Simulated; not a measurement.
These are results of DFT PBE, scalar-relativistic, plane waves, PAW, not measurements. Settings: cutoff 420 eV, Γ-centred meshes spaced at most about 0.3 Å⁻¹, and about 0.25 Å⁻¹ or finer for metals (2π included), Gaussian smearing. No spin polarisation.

Each guess is relaxed in cell and atoms at zero pressure, on a coarse mesh first where it starts far from rest and then on a converged one. The steps can't lower the symmetry of the start, but it can rise. Energies are static (0 K, no zero-point motion).

Two unrelaxed guesses for Ca₃SiSe:

A.

```cif
data_structure
_symmetry_space_group_name_H-M 'P4mm'
_symmetry_Int_Tables_number 99
_cell_length_a 6.0328
_cell_length_b 6.0328
_cell_length_c 3.6678
_cell_angle_alpha 90.000
_cell_angle_beta 90.000
_cell_angle_gamma 90.000
_cell_volume 133.49
loop_
_atom_site_label
_atom_site_type_symbol
_atom_site_symmetry_multiplicity
_atom_site_Wyckoff_symbol
_atom_site_fract_x
_atom_site_fract_y
_atom_site_fract_z
_atom_site_occupancy
Ca1 Ca 2 c 0.50000 0.00000 0.20055 1
Ca2 Ca 1 a 0.00000 0.00000 0.08271 1
Si1 Si 1 b 0.50000 0.50000 0.72292 1
Se1 Se 1 b 0.50000 0.50000 0.17194 1
```

B.

```cif
data_structure
_symmetry_space_group_name_H-M 'P-31m'
_symmetry_Int_Tables_number 162
_cell_length_a 5.5484
_cell_length_b 5.5484
_cell_length_c 8.7706
_cell_angle_alpha 90.000
_cell_angle_beta 90.000
_cell_angle_gamma 120.000
_cell_volume 233.83
loop_
_atom_site_label
_atom_site_type_symbol
_atom_site_symmetry_multiplicity
_atom_site_Wyckoff_symbol
_atom_site_fract_x
_atom_site_fract_y
_atom_site_fract_z
_atom_site_occupancy
Ca1 Ca 6 k 0.37855 0.00000 0.63337 1
Si1 Si 2 d 0.33333 0.66667 0.50000 1
Se1 Se 2 e 0.00000 0.00000 0.83334 1
```

**Question.** Which guess leads to the lower structure, and by how much?

**Answer.** B ends lower, by 63 meV/atom. A: P4mm at 26.7 Å³/atom → P4mm at 28.3 Å³/atom; B: P-31m at 23.4 Å³/atom → P-31m at 62.6 Å³/atom. Counting Se or Si atoms around Ca (for each partner element, those within 1.25 times its shortest distance or 1.15 times the sum of covalent radii, where it is the nearest in units of that sum or under 1.3; the shortest distance is added where it is long for a bond; a slash parts the counts of unlike sites), the end of A has Ca 4/8 from 3.5 Å and the end of B has Ca 3. End of A. Conventional cell: a = 4.797 Å, c = 6.156 Å. Around Ca on a site of symmetry 2mm lie 2 Se at 3.00 Å, 2 Si at 3.02 Å, 4 Ca at 3.39 Å, 2 Ca at 3.71 Å and 2 Ca at 4.10 Å; Si is surrounded by 1 Se at 2.51 Å, 4 Ca at 3.02 Å and 4 Ca at 3.54 Å; around Se lie 1 Si at 2.51 Å, 4 Ca at 3.00 Å, 1 Si at 3.64 Å and 4 Ca at 3.72 Å; 1 more site not described. End of B. Conventional cell: a = 7.715 Å, c = 12.151 Å. Around Ca lie 1 Se at 2.82 Å and 2 Si at 2.92 Å; around Si lie 6 Ca at 2.92 Å; around Se lie 3 Ca at 2.82 Å.

Ends held by symmetry can be saddle points. Neither end is the lowest form computed: that has space group P3m1 (No. 156) and lies 259 meV/atom below the better end. No dispersion correction is applied, so the spacing and binding between layers, chains or molecules are poorly described (P-31m), and this can change margins and order among such cells. A magnetic state wasn't ruled out in cells without spin, among them P4mm. Some structure types and database cells were kept out of the candidates from the start, so a known form may be missing.
